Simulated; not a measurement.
# How the conductance of Mg/AlN/Mg changes with thickness, part 3 of 6

Aim: the conductance of Mg/AlN/Mg junctions as the barrier thickens. Both electrodes are Mg hcp(0001); the barrier is AlN zinc blende(111) (whole bilayers). In the first transport cell, after relaxation, the nearest pair of electrode and barrier is Mg–N at 2.06 Å, along the normal, at the lower face and Mg–Al at 3.20 Å, at a slant, at the upper one. All share a net of side 3.19 Å, which strains the lower electrode by +0.0 % and the barrier by +2.5 %, against typed lattice constants near PBE's. The first steps treat the bulk electrodes alone.

PBE DFT, plane waves, PAW files (the session's first sound run).

So far. Step 3 (Relaxing the interfaces): The largest force component on a free atom ends at 0.025 eV/Å. At one or more of this run's solves the program warned of density in the dipole ramp over its bound, where dipole, forces and levels can be off.

### Step 4. Transmission over a wide range of energy

This step: PBE DFT, plane waves, PAW files; ballistic transmission by layer matching between semi-infinite leads.

System of this step: Mg/AlN/Mg. The cell holds 28 atoms: 22 Mg, 3 N and 3 Al. Cell: a = 3.190 Å, b = 3.190 Å, c = 75.893 Å, α = 90.0°, β = 90.0°, γ = 120.0°. Regions: left electrode, 11 atoms (11 Mg); barrier, 6 atoms (3 N and 3 Al); right electrode, 11 atoms (11 Mg). Vacuum lies along c.

The relaxed core is set between ideal electrode layers (this cell holds 6 atomic planes between the electrodes; where that differs from the relaxed slab, whole periods were copied in or cut out without a new relaxation), which the solver continues as semi-infinite leads. A wide energy window on a coarse mesh (12×12) shows where the Fermi level lies against the barrier's bands; the projected density of states shows how far the metals' states reach in.

The input, input.yaml:

```yaml
crystal:
  lattice:
    - [3.19, 0.0, 0.0]
    - [-1.595, 2.7626210381, 0.0]
    - [0.0, 0.0, 75.8930653116]
  atoms:
    - { symbol: Mg, position: [0.0, 0.0, 0.0922350411] }
    - { symbol: Mg, position: [0.33333333, 0.66666667, 0.1262930998] }
    - { symbol: Mg, position: [0.0, 0.0, 0.1603511584] }
    - { symbol: Mg, position: [0.33333333, 0.66666667, 0.1944092171] }
    - { symbol: Mg, position: [0.0, 0.0, 0.2284672757] }
    - { symbol: Mg, position: [0.33333333, 0.66666667, 0.2625253344] }
    - { symbol: Mg, position: [0.0, 0.0, 0.296583393] }
    - { symbol: Mg, position: [0.33333333, 0.66666667, 0.3306414517] }
    - { symbol: Mg, position: [0.0, 0.0, 0.3646995103] }
    - { symbol: Mg, position: [0.33333333, 0.66666667, 0.3987575689] }
    - { symbol: Mg, position: [0.0, 0.0, 0.4313087157] }
    - { symbol: "N", position: [0.0, 0.0, 0.4584359708] }
    - { symbol: Al, position: [0.33333333, 0.66666667, 0.4656592636] }
    - { symbol: "N", position: [0.33333333, 0.66666667, 0.4913316435] }
    - { symbol: Al, position: [0.66666667, 0.33333333, 0.4987885139] }
    - { symbol: "N", position: [0.66666667, 0.33333333, 0.5244538783] }
    - { symbol: Al, position: [0.0, 0.0, 0.532382837] }
    - { symbol: Mg, position: [0.33333333, 0.66666667, 0.5668919035] }
    - { symbol: Mg, position: [0.66666667, 0.33333333, 0.6012424311] }
    - { symbol: Mg, position: [0.33333333, 0.66666667, 0.6353004897] }
    - { symbol: Mg, position: [0.66666667, 0.33333333, 0.6693585483] }
    - { symbol: Mg, position: [0.33333333, 0.66666667, 0.703416607] }
    - { symbol: Mg, position: [0.66666667, 0.33333333, 0.7374746656] }
    - { symbol: Mg, position: [0.33333333, 0.66666667, 0.7715327243] }
    - { symbol: Mg, position: [0.66666667, 0.33333333, 0.8055907829] }
    - { symbol: Mg, position: [0.33333333, 0.66666667, 0.8396488416] }
    - { symbol: Mg, position: [0.66666667, 0.33333333, 0.8737069002] }
    - { symbol: Mg, position: [0.33333333, 0.66666667, 0.9077649589] }
kpoints:
  mp_grid: { grid: [12, 12, 1] }
scf:
  occupations: { method: fermi_dirac, width: 0.1 }
  max_iter: 150
hamiltonian:
  xc: pbe
output:
  transmission:
    kmesh: [12, 12]
    e_range: [-3, 3]
    de: 0.1
    leads: [[4, 6], [22, 24]]
  dos: { projected: true, e_range: [-6, 5], de: 0.05 }
  write_potential: true
  write_density: true
  volumetric_format: npy
  elf: true
```

The run is started by

```
$ dft run input.yaml --threads 4 --pin off --max-ram 12288MiB --backend cpu --events-out ev --progress --plain --runs-dir out
```

Numbers of over 12 decimals in the logs are rounded to 6 here.

Log:

```text
[...]
Crystal: 28 atoms, lattice volume = 668.827 Å³
Basis set: ecut = 420 eV, 13201 PW (Γ)
Bands: 150, of which v1, the nominal top of the filled ones, is band 122 counted from 1 (121 counted from 0)
Symmetry: 6 space group operations
[...]
k-points: 19 of 144 (time reversal used)
[...]
SCF iter   1: F=—  HF=-45094.541288 eV  |F-HF|=—  |Δ(HF+E_count)|=         —  Δρ=1.57e-3  dr2=4.02e0  ethr=1.77e-3  ⟨swp⟩=9.4  Hψ=12698  notcnv=0  defer=118
[...]
SCF iter   8: F=-45094.525924 eV  HF=-45094.525924 eV  |F-HF|=2.33e-8  |Δ(HF+E_count)|=   7.95e-9  Δρ=1.36e-6  dr2=4.83e-8  ethr=4.10e-11  ⟨swp⟩=15.4  Hψ=11186  notcnv=0
SCF 1 converged in 8 iterations: F = -45094.525924 eV  dr2 = 4.83e-8
[...]
transmission: 132 of 1292 steps passed
transmission: 260 of 1292 steps passed
[...]
transmission: 1292 of 1292 steps passed
WARN: The output density's exchange-correlation potential varies sharply where the density is thin. Do not read a vacuum level from v_tot or v_xc, or from such a field of the output density. On a cell that repeats whose density bears no net charge and no dipole along the vacuum's axis use v_es (v_loc + v_h of the components); under efield.dipole_correction with no amplitude use v_es + v_field, which holds any externa [...]
SCF converged after 8 iterations
Free energy (F): -45094.525924 eV
[...]
Internal energy: -45094.178121 eV  (E = F + TS)
E sigma→0 (E₀):  -45094.352023 eV
Entropy (-TS):   -0.347803 eV (-12.422 meV/atom)
Fermi energy:    4.548479 eV
[...]
--- Band table (eV; the first three rows and the last of 19) ---
  k-point 0: bands = [... 118 lower, 2.5869, 2.6402, 2.6402, 2.9265, 3.1305, 3.8798, 4.1534, 4.7688, ... 24 higher]
  k-point 1: bands = [... 118 lower, 2.3677, 2.5992, 2.7353, 3.0584, 3.2555, 4.0156, 4.2828, 4.9083, ... 24 higher]
  k-point 2: bands = [... 118 lower, 2.4832, 2.6685, 3.0478, 3.4278, 3.5971, 4.3778, 4.6493, 5.2776, ... 24 higher]
  k-point 18: bands = [... 118 lower, 4.4055, 4.4763, 4.4789, 4.5527, 4.5553, 4.5577, 4.6703, 4.6778, ... 24 higher]
--- Transmission ---
  basis      : 85 plane waves across, 68 finite elements along
  points     : 19, standing for a mesh of 12 x 12
  energies   : 61 from -3.000000 to 3.000000 eV about the Fermi level, 0.100000 eV apart; the leads are filled to 0.000000 eV, and channels, transmission and decay are at 0.000000 eV
  crystal 0  : Mg2, at the sites [4, 6], period 5.1695 Å, over 25.85 Å; its Hamiltonian steps by up to 25.2 meV: too much for a lead, lay more layers or, if its atoms are ordered, name the step of that order
    offset         : up to 0.0000 Å between an atom of the period and one for which it stands
    channels       : 8.402778e-1 a spin
    conductance    : none, the energies end too early or step too widely for 300 K: set another output.transmission.e_range or a lower de, or, where they end at an eighth of basis.ecutwfc, a higher one
    slowest decay  : 0.0138 /Å at (0.2500, 0.0833)
[...]
channels       : 8.402778e-1 a spin
[...]
slowest decay  : 0.0150 /Å at (0.2500, 0.0833)
  junction   : crystal 0 to crystal 1, 19.33 to 52.79 Å
    transmission   : 8.682355e-3 a spin
[...]
```

Wall time 2.5 min (4 threads of Arm Neoverse V1, shared host); peak memory 3.3 GiB.

The column dr2 measures how far the density is from self-consistency, as an energy; F and HF (Harris–Foulkes) agree once it is small.

This step gave:

```
free energy                                         : -45094.5259 eV
Fermi energy                                        : 4.548 eV
level to which the leads are filled                 : 0 eV from the Fermi level
transmission at the Fermi level (a spin, zone mean) : 0.008682
channels of the lower lead                          : 0.8403
channels of the upper lead                          : 0.8403
potential step in the lower lead                    : 25.2 meV
potential step in the upper lead                    : 16.8 meV
```

One spin. The transmission, zone mean by energy, zero at the Fermi level:

```csv
energy (eV),"transmission, zone mean"
-3.00,0.148
-2.80,0.203
-2.70,0.318
-2.50,0.392
-2.40,0.387
-2.20,0.281
-2.00,0.131
-1.90,0.0946
-1.70,0.0541
-1.50,0.0266
-1.40,0.0215
-1.20,0.0123
-1.10,0.0102
-0.90,0.0120
-0.70,0.00972
-0.60,0.0103
-0.40,0.00967
-0.20,0.00939
-0.10,0.00893
0.00,0.00868
0.10,0.00880
0.20,0.00920
0.40,0.00919
0.60,0.0106
0.70,0.0114
0.90,0.0132
1.10,0.0152
1.20,0.0178
1.40,0.0211
1.50,0.0232
1.70,0.0357
1.90,0.0531
2.00,0.0637
2.20,0.0863
2.40,0.114
2.50,0.148
2.70,0.188
2.80,0.167
3.00,0.223
```

One spin. Table of open channels, zone mean by energy, zero at the Fermi level:

```csv
energy (eV),lower lead,upper lead
-3.00,0.674,0.757
-2.80,0.757,0.757
-2.70,0.840,0.840
-2.50,0.840,0.840
-2.40,0.840,0.840
-2.20,0.840,0.840
-2.00,0.882,0.965
-1.90,0.965,0.965
-1.70,1.05,1.05
-1.50,1,1
-1.40,1,1
-1.20,1.05,1.05
-1.10,1.01,1.01
-0.90,1.01,1.01
-0.70,0.715,0.715
-0.60,0.771,0.771
-0.40,0.840,0.840
-0.20,0.924,0.924
-0.10,0.965,0.965
0.00,0.840,0.840
0.10,0.840,0.924
0.20,0.924,0.924
0.40,0.812,0.812
0.60,1.23,1.23
0.70,1.27,1.27
0.90,1.35,1.35
1.10,1.23,1.23
1.20,1.23,1.23
1.40,1.27,1.27
1.50,1.23,1.23
1.70,1.34,1.34
1.90,1.30,1.30
2.00,1.34,1.34
2.20,1.34,1.34
2.40,1.55,1.55
2.50,1.55,1.55
2.70,1.49,1.49
2.80,1.49,1.49
3.00,1.44,1.44
```

Transmission over k1 and k2. At 0.0000 eV from the Fermi level.

Values, 12 rows by 12 columns:
```
0.008 0.000 0.003 0.001 0.001 0.003 0.000 0.008 0.001 0.000 0.000 0.001
0.000 0.003 0.008 0.000 0.000 0.000 0.008 0.003 0.000 0.000 0.007 0.000
0.003 0.001 0.000 0.005 0.003 0.003 0.005 0.000 0.001 0.003 0.000 0.000
0.000 0.001 0.000 0.003 0.016 0.025 0.016 0.003 0.000 0.001 0.000 0.001
0.008 0.003 0.000 0.003 0.025 0.081 0.081 0.025 0.003 0.000 0.003 0.008
0.019 0.000 0.008 0.005 0.016 0.081 0.168 0.081 0.016 0.005 0.008 0.000
0.008 0.008 0.003 0.000 0.003 0.025 0.081 0.081 0.025 0.003 0.000 0.003
0.000 0.001 0.000 0.001 0.000 0.003 0.016 0.025 0.016 0.003 0.000 0.001
0.003 0.000 0.000 0.003 0.001 0.000 0.005 0.003 0.003 0.005 0.000 0.001
0.000 0.000 0.007 0.000 0.000 0.003 0.008 0.000 0.000 0.000 0.008 0.003
0.008 0.001 0.000 0.000 0.001 0.008 0.000 0.003 0.001 0.001 0.003 0.000
0.019 0.008 0.000 0.003 0.000 0.008 0.019 0.008 0.000 0.003 0.000 0.008
```
Columns: k1 (b1) from -0.5 to 0.417; rows upwards: k2 (b2) from -0.5 to 0.417.

Open channels of the lower lead over k1 and k2. At 0.0000 eV from the Fermi level.

Values, 12 rows by 12 columns:
```
2.00 0.00 1.00 1.00 1.00 1.00 0.00 2.00 2.00 0.00 0.00 2.00
0.00 1.00 1.00 0.00 0.00 0.00 1.00 1.00 0.00 0.00 3.00 0.00
1.00 1.00 0.00 1.00 1.00 1.00 1.00 0.00 1.00 1.00 0.00 0.00
0.00 1.00 0.00 1.00 1.00 1.00 1.00 1.00 0.00 1.00 0.00 2.00
2.00 1.00 0.00 1.00 1.00 1.00 1.00 1.00 1.00 0.00 1.00 2.00
2.00 0.00 1.00 1.00 1.00 1.00 1.00 1.00 1.00 1.00 1.00 0.00
2.00 2.00 1.00 0.00 1.00 1.00 1.00 1.00 1.00 1.00 0.00 1.00
0.00 2.00 0.00 1.00 0.00 1.00 1.00 1.00 1.00 1.00 0.00 1.00
1.00 0.00 0.00 1.00 1.00 0.00 1.00 1.00 1.00 1.00 0.00 1.00
0.00 0.00 3.00 0.00 0.00 1.00 1.00 0.00 0.00 0.00 1.00 1.00
2.00 2.00 0.00 0.00 2.00 2.00 0.00 1.00 1.00 1.00 1.00 0.00
2.00 2.00 0.00 1.00 0.00 2.00 2.00 2.00 0.00 1.00 0.00 2.00
```
Columns: k1 (b1) from -0.5 to 0.417; rows upwards: k2 (b2) from -0.5 to 0.417.

Projected DOS an atom over height of the atomic layer and energy from the Fermi level. Layers: Mg Mg Mg Mg Mg Mg Mg Mg Mg Mg Mg N Al N Al N Al Mg Mg Mg Mg Mg Mg Mg Mg Mg Mg Mg; projections on atoms miss part of the total, and the computed bands can run out at the top of the range; a column is the mean of 2 neighbouring layers, the last of those left over.

Values in states/eV, 22 rows by 14 columns, each cell a mean:
```
0.00 0.01 0.01 0.01 0.01 0.04 0.13 0.11 0.09 0.01 0.01 0.01 0.01 0.00
0.01 0.01 0.01 0.01 0.01 0.06 0.18 0.16 0.12 0.01 0.01 0.01 0.02 0.01
0.02 0.03 0.03 0.03 0.03 0.09 0.22 0.26 0.21 0.04 0.04 0.03 0.03 0.02
0.03 0.04 0.04 0.05 0.06 0.08 0.15 0.19 0.21 0.06 0.05 0.05 0.04 0.03
0.06 0.06 0.07 0.07 0.08 0.08 0.12 0.14 0.19 0.06 0.06 0.07 0.06 0.06
0.10 0.09 0.08 0.09 0.10 0.08 0.09 0.10 0.21 0.08 0.09 0.07 0.08 0.09
0.10 0.09 0.10 0.09 0.09 0.08 0.05 0.08 0.22 0.09 0.09 0.10 0.10 0.11
0.11 0.10 0.09 0.08 0.10 0.09 0.04 0.06 0.19 0.12 0.09 0.10 0.10 0.11
0.16 0.15 0.15 0.16 0.14 0.12 0.03 0.05 0.18 0.13 0.16 0.14 0.15 0.16
0.13 0.13 0.16 0.16 0.13 0.10 0.03 0.05 0.21 0.12 0.14 0.16 0.13 0.13
0.13 0.13 0.12 0.12 0.15 0.11 0.03 0.06 0.25 0.14 0.13 0.13 0.14 0.13
0.19 0.15 0.14 0.14 0.14 0.14 0.03 0.07 0.21 0.15 0.14 0.14 0.15 0.19
0.26 0.21 0.21 0.21 0.18 0.19 0.04 0.09 0.21 0.22 0.21 0.21 0.21 0.25
0.29 0.27 0.26 0.25 0.24 0.44 0.16 0.10 0.21 0.27 0.25 0.25 0.27 0.29
0.32 0.29 0.28 0.29 0.29 0.96 0.59 0.19 0.21 0.27 0.28 0.27 0.29 0.31
0.30 0.29 0.29 0.30 0.27 0.95 0.83 0.49 0.21 0.29 0.30 0.30 0.28 0.31
0.28 0.26 0.28 0.27 0.27 0.62 0.82 0.73 0.24 0.26 0.29 0.29 0.27 0.29
0.26 0.26 0.26 0.25 0.26 0.53 0.80 0.80 0.27 0.26 0.26 0.25 0.26 0.26
0.24 0.28 0.27 0.28 0.27 0.44 0.45 0.67 0.26 0.26 0.27 0.27 0.28 0.24
0.20 0.23 0.22 0.21 0.21 0.35 0.41 0.52 0.22 0.23 0.22 0.22 0.22 0.20
0.18 0.20 0.20 0.21 0.20 0.29 0.29 0.28 0.14 0.21 0.21 0.20 0.20 0.18
0.15 0.16 0.17 0.17 0.18 0.52 0.52 0.33 0.14 0.16 0.17 0.17 0.16 0.15
```
Columns: height of the atomic layer (Å) from 8.29 to 67.6 (not evenly spaced); rows upwards: energy from the Fermi level (eV) from -6 to 5.

ELF in the ca plane at fractional y = 0.667, with atoms of Mg and Al and N within 0.2 Å of it. It is the smooth field of the valence electrons, not physical close to the nuclei.

Values, 5 rows by 16 columns, each cell a mean:
```
0.52 0.24 0.10 0.49 0.51 0.49 0.27 0.07 0.46 0.67 0.19 0.23 0.20 0.53 0.80 0.39
0.40 0.36 0.22 0.48 0.24 0.37 0.42 0.12 0.40 0.63 0.24 0.56 0.41 0.36 0.62 0.35
0.24 0.62 0.59 0.37 0.28 0.24 0.71 0.39 0.20 0.15 0.44 0.69 0.62 0.08 0.16 0.24
0.24 0.64 0.64 0.35 0.32 0.26 0.74 0.44 0.16 0.06 0.49 0.57 0.62 0.05 0.08 0.22
0.30 0.46 0.35 0.45 0.15 0.28 0.54 0.21 0.34 0.50 0.31 0.72 0.53 0.23 0.44 0.31
```
Columns run along c (16.0 Å, from fractional 0.34 to 0.55 of the cell), rows up along a (3.2 Å). Atoms in or near the plane, at fractional coordinates: Mg at (0.40, 0.33), Al at (0.47, 0.33), N at (0.49, 0.33).

Electrostatic potential energy in the ca plane at fractional y = 0.667, with atoms of Mg and Al and N within 0.2 Å of it. With pseudopotentials it is smooth inside the atoms' cores, unlike the true potential.

Ten even steps from '0' (-51 eV) to '9' (7 eV), each cell a mean:
```
99999999999888999888899999999999888999999999
99999999998878999887899999999999888999999999
99998889999889999988999998889999989999988899
99976678986799999999999985468999999999864589
99867877720289999999999850017999999999710058
99868877720179999999999850017999999999710058
99876668975699999999999974358999999999853479
99998889999899999988999998889999999999988899
```
Columns run along c (16.0 Å, from fractional 0.44 to 0.66 of the cell; values clipped at the 3rd and 97th percentile), rows up along a (3.2 Å). Atoms in or near the plane, at fractional coordinates: Al at (0.47, 0.33), N at (0.49, 0.33), Mg at (0.57, 0.33), Mg at (0.64, 0.33).

Valence density in the ca plane at fractional y = 0.667, with atoms of Mg and Al and N within 0.2 Å of it. It is the smooth field of the valence electrons, not physical close to the nuclei.

Ten steps, logarithmic in the rise over the least value, from '0' (0 e/Å³) to '9' (21 e/Å³), each cell a mean:
```
01122100001100012221100000000000000000000000
01122100001100012221100000000000000000000000
00111100112210001111000000000000000000000000
00111001234421000000000013420000000000024310
00000002356531000000000038971000000000179830
00000002356531000000000048972000000000179830
00011001244421000000000014530000000000035410
00111100112210001111000000000000000000000000
```
Columns run along c (16.0 Å, from fractional 0.44 to 0.66 of the cell), rows up along a (3.2 Å). Atoms in or near the plane, at fractional coordinates: Al at (0.47, 0.33), N at (0.49, 0.33), Mg at (0.57, 0.33), Mg at (0.64, 0.33).

At the Fermi level the transmission is 0.0087, as a zone mean for one spin on this coarse mesh. At the Fermi level the layers of this cell's barrier hold from 0.018 to 0.28 states an eV and atom. In the worse lead the potential repeats within 25.2 meV, which the program flags as too much for a lead, so G carries that doubt.

(Continued in part 4 of 6.)

[Logs are printed without paths, hosts, clocks, repeated set-up lines and the standing remarks that a program may print on its own settings, such as how far it seeks lower states.]

[Hosts, paths, dates, database ids (printed as entryN), source tags and the programs' standing remarks are cut or masked in the printed files.]
